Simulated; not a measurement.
SnCl2 as a 1T monolayer was relaxed with 5 functionals in a plane-wave code, cell and atoms free, the symmetry of the start kept (meshes: PBE 12×12×1, r2SCAN 6×6×1, PBEsol 6×6×1, LDA 6×6×1, HSE06 6×6×1). All values are calculated for a non-magnetic cell, which may be hypothetical.

The HSE06 result:
```yaml
crystal:
  lattice:
    - [4.29833, 0.00000, 0.00000]
    - [-2.14917, 3.72246, 0.00000]
    - [0.00000, 0.00000, 29.48493]
  atoms:
    - { symbol: Sn, position: [0.00000, 0.00000, 0.30524] }
    - { symbol: Cl, position: [0.33333, 0.66667, 0.35452] }
    - { symbol: Cl, position: [0.66667, 0.33333, 0.25596] }
```
Two periodic directions, a and b.

In-plane lattice: a = 4.298 Å, b = 4.298 Å, γ = 120.0°; thickness between the outer nuclei 2.91 Å. Around Sn lie 6 Cl at 2.88 Å; around Cl lie 3 Sn at 2.88 Å.

(1) How does the cell change with PBEsol?

(2) What lattice does r2SCAN give?

(3) Held at the r2SCAN cell, what mean stress do LDA and PBE find, and does its sign point to their own minimum?

## Answers

(1) a = 4.205 Å; the area differs by -4.3 % from HSE06's. Around Sn lie 6 Cl at 2.85 Å; around Cl lie 3 Sn at 2.85 Å.

(2) a = 4.257 Å; the area differs by -1.9 % from HSE06's. Around Sn lie 6 Cl at 2.87 Å; around Cl lie 3 Sn at 2.87 Å.

(3) Yes. LDA -1.46 N/m, and its relaxed area is -5.4 % from r2SCAN's; PBE +0.51 N/m, and its relaxed area is +1.7 % from r2SCAN's. Compression counts positive, so a positive stress asks for a larger cell.

Time and hardware: 7 timed runs behind this (inputs of 3 atoms) took 4.7 s to 2.3 min of wall time each (median 9.7 s), on 2 threads of AMD EPYC 7R13 (Zen 3), plus one NVIDIA H100 GPU for 5 of the runs. Of these: LDA single point, 4.7 s on 2 threads; HSE06 relaxation, 2.3 min on one NVIDIA H100 GPU, with 2 threads. Each time covers all that its run computed. The hosts were shared with other jobs. The program was a development build.
